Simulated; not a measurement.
Elements on the sites of an ideal fcc lattice, at a guessed lattice constant:

```yaml
crystal:
  lattice:
    - [-3.79371, 3.79371, -3.79371]
    - [3.79371, 3.79371, 3.79371]
    - [3.79371, -3.79371, -3.79371]
  atoms:
    - { symbol: Cu, position: [0.25000, 0.00000, 0.75000] }
    - { symbol: Cu, position: [0.00000, 0.25000, 0.75000] }
    - { symbol: Cu, position: [0.75000, 0.50000, 0.75000] }
    - { symbol: Cu, position: [0.25000, 0.25000, 0.50000] }
    - { symbol: Cu, position: [0.50000, 0.75000, 0.75000] }
    - { symbol: Cu, position: [0.00000, 0.50000, 0.50000] }
    - { symbol: Cu, position: [0.75000, 0.75000, 0.50000] }
    - { symbol: Cu, position: [0.50000, 0.50000, 0.00000] }
    - { symbol: Pd, position: [0.50000, 0.00000, 0.50000] }
    - { symbol: Pd, position: [0.75000, 0.00000, 0.25000] }
    - { symbol: Pd, position: [0.50000, 0.25000, 0.25000] }
    - { symbol: Pd, position: [0.00000, 0.00000, 0.00000] }
    - { symbol: Pd, position: [0.25000, 0.50000, 0.25000] }
    - { symbol: Pd, position: [0.00000, 0.75000, 0.25000] }
    - { symbol: Pd, position: [0.75000, 0.25000, 0.00000] }
    - { symbol: Pd, position: [0.25000, 0.75000, 0.00000] }
```

Cell and atoms were relaxed without symmetry on coarser meshes and computed once more. The calculation used DFT PBEsol, scalar-relativistic, plane waves, PAW.

Plane waves to 420 eV, a k mesh through Γ of 6×6×6 on the computed 16-atom cell and Gaussian smearing (0.10 eV); no spin polarisation.

The relaxation ran on 3×3×3 k points with a smearing of 0.1 eV, from sites shaken by 0.02 Å.

Problem. What does the relaxation give?

Solution. A volume of 13.09 Å³/atom and no gap on the mesh. It lies 0.07 eV/atom below the elements' standard states (static lattices, no corrections for gases). The atoms leave their sites by 0.05 Å (root mean square) and 0.10 Å at most, and the cell stretches by up to 0.8 % at fixed volume.

```xyz
16
Lattice="-3.7701 3.7112 -3.7671 3.7707 3.7111 3.7664 3.7449 -3.7105 -3.7412" Properties=species:S:1:pos:R:3 pbc="T T T"
Cu    1.8680   -1.8395   -3.7134
Cu    3.7106   -1.8185   -1.8697
Cu    1.8684    1.8550   -3.7137
Cu    1.9114    0.0074   -1.9010
Cu    3.7107    1.8339   -1.8703
Cu    3.7596    0.0073    0.0038
Cu    1.8684    3.7185   -1.8783
Cu    3.7127    0.0079   -3.7033
Pd   -0.0007    0.0074   -3.7673
Pd   -1.8862    1.8769   -3.7930
Pd    0.0285    1.9044   -1.8821
Pd    3.6718    3.7190   -3.6782
Pd    1.8840    1.8487   -0.0260
Pd    0.0286    5.5326   -1.8824
Pd    1.8483    0.0078   -5.5729
Pd    5.5328    0.0079   -1.8081
```

Cost: 2 runs of about 9.6 core-minutes in all (earlier runs that led there not counted), on Intel Xeon 6975P-C (Granite Rapids) (shared hosts).